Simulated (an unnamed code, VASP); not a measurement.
## SiC: VASP beside the unnamed code

```
Si C
1.0
     3.09660    0.00000    0.00000
    -1.54830    2.68173    0.00000
     0.00000    0.00000   23.80000
Si C
1 1
Direct
  0.33333 0.66667 0.37815
  0.66667 0.33333 0.37815
```

Alike in both runs: functional PBE; k mesh 12 × 12 × 1; occupations gaussian, width 0.02 eV; no spin polarisation.

The unnamed code relaxed the structure, and its values are those at the end. VASP's run is a single point on that final structure, the one shown.

```csv
,VASP,unnamed code
version,VASP 6.6.1,unnamed code
potentials or method,"VASP PAW PBE potentials, release 64 (Si, C)","scalar-relativistic, plane waves, PAW"
plane-wave cutoff (eV),520,420
valence electrons in the cell,8,8
```

The unnamed code gave:

- gap on the k mesh at the Fermi level (eV): 2.54
- least direct gap on the mesh (eV): 2.56

Q: Which values does VASP return?

A: gap on the k mesh at the Fermi level (eV): 2.54; least direct gap on the mesh (eV): 2.55.

The unnamed code warned: «xc_potential_rough_in_thin_density».

Expect the measured gap to be larger: semilocal functionals such as PBE lack the derivative discontinuity.

How long it took:

- unnamed code: 1.4 s of wall time on 4 threads of an AMD EPYC 9R45 (Zen 5), started by `dft run input.yaml --threads 4 --pin off --max-ram 11264MiB --backend cpu --events-out ev --progress --plain --runs-dir out`.

Each run was timed once on a host shared with other jobs, which can slow it. The unnamed code's time covers its whole relaxation, of 2 steps. The unnamed code was a development build.
